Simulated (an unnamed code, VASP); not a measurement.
**PbS2 in VASP and in the unnamed code**

File INCAR:

```
ALGO = Fast
EDIFF = 1E-7
ENCUT = 520
GGA = PE
ISIF = 2
ISMEAR = -1
LASPH = T
LCHARG = F
LREAL = F
LWAVE = F
NBANDS = 20
NELM = 100
PREC = Accurate
SIGMA = 0.02
```

File KPOINTS:

```
k-points
0
Gamma
  8 8 8
```

Contents of POSCAR:

```
PbS2
1.0
    1.9156248489      1.1059865222      5.4056713783
   -1.9156248489      1.1059865222      5.4056713783
    0.0000000000     -2.2119730444      5.4056713783
Pb S
1 2
Direct
   -0.0012367132     -0.0012367132     -0.0012367132
    0.4378043363      0.4378043363      0.4378043363
    0.2300990436      0.2300990436      0.2300990436
```

Input for the unnamed code:

```yaml
crystal:
  lattice:
    - [1.9156248489, 1.1059865222, 5.4056713783]
    - [-1.9156248489, 1.1059865222, 5.4056713783]
    - [0.0, -2.2119730444, 5.4056713783]
  atoms:
    - { symbol: Pb, position: [-0.0012367132, -0.0012367132, -0.0012367132] }
    - { symbol: S, position: [0.4378043363, 0.4378043363, 0.4378043363] }
    - { symbol: S, position: [0.2300990436, 0.2300990436, 0.2300990436] }
kpoints:
  mp_grid: { grid: [8, 8, 8] }
  band_path:
    path:
      - [[0.0, 0.0, 0.0], [-0.5, -0.5, -0.5], [-0.5, -0.194573408136, -0.805426591864]]
      - [[-0.194573408136, 0.194573408136, -0.5], [0.0, 0.0, -0.5], [0.0, 0.0, 0.0], [0.0, 0.347286704068, -0.347286704068]]
      - [[-0.347286704068, 0.0, -0.652713295932], [-0.5, 0.0, -0.5], [0.0, 0.0, 0.0]]
    npoints: 10
hamiltonian:
  xc: pbe
scf:
  occupations: { method: fermi_dirac, width: 0.02 }
  n_extra_bands: 4
output:
  forces: true
  stress: true
  eigenvalues: true
```

The cell was built by a generator and needn't be a form met in nature.

Alike in both runs: task single point; functional PBE; k mesh 8 × 8 × 8; occupations fermi-dirac, width 0.02 eV; no spin polarisation.

```csv
,VASP,unnamed code
version,VASP 6.6.1,unnamed code
potentials or method,"VASP PAW PBE potentials, release 64 (Pb_d, S)","plane waves, PAW"
plane-wave cutoff (eV),520,420
valence electrons in the cell,26,26
```

```csv
,VASP,unnamed code,unnamed code less VASP
pressure (GPa),2.4,2.5,+0.07
largest component of the traceless stress (GPa),0.44,0.45,+0.005
rms of the force components (eV/Å),0.103,0.104,+0.0007
```

Atom by atom the forces differ by 0.001 eV/Å (rms over components).

Spin-orbit coupling is left out, which matters for the levels of Pb.
